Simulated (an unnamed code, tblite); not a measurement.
# AlP with GFN1-xTB from a Python script

These are simulated results from tblite 0.8.0, not measurements. The cell was built from a prototype and was relaxed with r2SCAN in plane waves (unnamed code). Not every such cell is a known phase. All runs are without spin polarisation.

Space group P6_3/mmc (No. 194), hexagonal; a = 4.049 Å, c = 5.530 Å in the conventional setting, 19.63 Å³ an atom. Al is surrounded by 5 P at 2.34–2.77 Å; P is surrounded by 5 Al at 2.34–2.77 Å.

tblite solves periodic systems at the zone centre alone, so the script builds a cluster of 3×3×2 conventional cells (72 atoms), which folds in a coarse mesh of k points.

Input script:

```python
import json
from ase import Atoms
from ase.build import make_supercell
from ase.units import Bohr, GPa, Hartree
from tblite.interface import Calculator

atoms = Atoms(['Al', 'Al', 'P', 'P'],
              cell=[[4.048783, -0.0, -0.0], [-2.024392, 3.506349, 0.0], [0.0, 0.0, 5.53003]],
              scaled_positions=[[0.333333, 0.666667, 0.25], [0.666667, 0.333333, 0.75], [0.666667, 0.333333, 0.25], [0.333333, 0.666667, 0.75]],
              pbc=True)
cluster = make_supercell(atoms, [[3, 0, 0], [0, 3, 0], [0, 0, 2]])
calc = Calculator('GFN1-xTB', cluster.numbers, cluster.positions / Bohr, lattice=cluster.cell[:] / Bohr, periodic=cluster.pbc)
calc.set('temperature', 0.02 / Hartree)
calc.set('max-iter', 150)
res = calc.singlepoint()
levels = res.get('orbital-energies') * Hartree
nv = round(res.get('orbital-occupations').sum() / 2)
cells = len(cluster) // len(atoms)
out = {'energy_per_cell': res.get('energy') * Hartree / cells, 'homo': levels[nv - 1], 'lumo': levels[nv],
       'stress': (-res.get('virial') * Hartree / cluster.get_volume() / GPa).tolist(), 'charges': res.get('charges')[:len(atoms)].tolist(), 'electrons': 2 * nv / cells}
json.dump(out, open('results.json', 'w'))
for key, value in out.items():
    print(key, value)
```

Command: `python run.py`.

Output:

```
------------------------------------------------------------
  cycle        total energy    energy error   density error
------------------------------------------------------------
      1     -141.9180964942  -1.4197287E+02   4.6022410E-01
      2     -140.7959911808   1.1221053E+00   2.2865695E-01
      3     -140.5990085599   1.9698262E-01   3.0926988E-01
      4     -143.2775658703  -2.6785573E+00   1.1180262E-02
      5     -143.2807007074  -3.1348372E-03   2.0414014E-03
      6     -143.2806139680   8.6739381E-05   1.1311217E-03
      7     -143.2807488092  -1.3484118E-04   3.6026297E-04
      8     -143.2807486547   1.5446585E-07   2.0526738E-04
      9     -143.2807527876  -4.1328149E-06   4.8416775E-06
     10     -143.2807527879  -3.8440362E-10   3.4314711E-06
------------------------------------------------------------

energy_per_cell -216.60377077637384
homo -9.695596689220032
lumo -9.453349887008308
stress [[9.147206927739203, 0.00012404129785779545, 9.242860235139209e-07], [0.0001240412978574254, 9.147335756491184, -5.336364648102018e-07], [9.242860235142767e-07, -5.336364647389478e-07, -0.39917496289540705]]
charges [0.15448223775980147, 0.1544684534734676, -0.15448255513631362, -0.15447589708560386]
electrons 16.0
```

The cycle table is in hartree for the whole cluster, and the lines after it are in eV (the energy for one cell). The printed stress is in GPa and positive in compression, and the pressure is its mean diagonal.

GFN1-xTB gives a gap of 0.24 eV. On the same cell, plane-wave PBE (unnamed code, 12×12×6 k points and the special points) gives no gap (an overlap of 0.53 eV at the points read) and r2SCAN no gap (an overlap of 0.44 eV at the points read); on shared hosts these took about 4.8 and 14 core-seconds on the 4-atom cell. xTB was fitted to molecules, so gaps, charges and pressures of solids can be far off, and the gap also depends on the size of the cluster.

The same script was run on cells scaled at fixed shape and fractional coordinates:

| volume (Å³/atom) | energy (meV/atom) | pressure (GPa, positive in compression) | gap (eV) |
| --- | --- | --- | --- |
| 17.27 | 199.8 | 23.12 | 0.86 |
| 18.45 | 68.7 | 13.10 | 0.79 |
| 19.63 | 0.0 | 5.97 | 0.24 |
| 20.80 | -33.5 | 2.82 | 0.00 |
| 21.98 | -38.4 | -1.28 | 0.00 |

The pressure crosses zero near 21.6 Å³/atom, but the curve is too rough for a fit.

xTB was fitted mostly to molecules, and a small cluster samples few k points, so gaps, pressures and kinks along a curve can be far from a solid's.
